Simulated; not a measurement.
## Mn on an As site in EuCo2As2, calculated

Level of theory: PBE, collinear spin, scalar-relativistic; plane waves to 420 eV (PAW set soft_2), k-mesh 4×4×2 shifted by half a step.

The relaxed host crystal (no gap at this level of theory):

```
CELL_PARAMETERS angstrom
-2.01160 2.01160 5.23999
2.01160 -2.01160 5.23999
2.01160 2.01160 -5.23999
ATOMIC_POSITIONS crystal
Eu 0.00000 0.00000 0.00000
Co 0.75000 0.25000 0.50000
Co 0.25000 0.75000 0.50000
As 0.36286 0.36286 0.00000
As 0.63714 0.63714 0.00000
```

Supercell of 20 atoms, rows of the matrix [[-1,1,0],[-1,-1,-2],[-1,-1,0]] times the cell vectors; Mn on an As site at (0.363, 0.363, 0.000) in fractions of the cell above. Atoms are relaxed at the host's cell. The cell loses 1 of its 8 As, so this is a heavily doped crystal.

Distances from the Mn atom (Å), by shell of the perfect crystal:

| shell | perfect crystal | relaxed, charge 0 |
| --- | --- | --- |
| 4 Co | 2.33 | 2.38 |

```csv
charge,moment of the cell (μB),moment on Mn (μB),gap of the cell on the mesh (eV)
0,34.54,2.84,0.00
```

Formation energy of the neutral defect: 2.25 eV, taking atoms from and to the elements' standard states (no corrections for gases), so it belongs to those chemical potentials alone.

Caveats: 4f shell without a U, which puts 4f levels too near the Fermi level; open f or d shells may hold a state above the lowest; small supercell, so energies and levels can be off by tenths of an eV; the atoms kept the symmetry of the start, so a distorted state could lie lower.

Wall-clock times, where recorded: PBE single point (20 atoms), 12 s; PBE cell relaxation (2 runs, 5 atoms), 38 to 86 s each; PBE relaxation (20 atoms), 80 s. They ran on 8 threads of Arm Neoverse V2. Launch command: `dft run input.yaml --threads 8 --pin off --max-ram 14336MiB --backend cpu --events-out ev --progress --plain --runs-dir out`. Each time covers all that its run computed. The machines were shared, so the times are rough. The program was a development build.
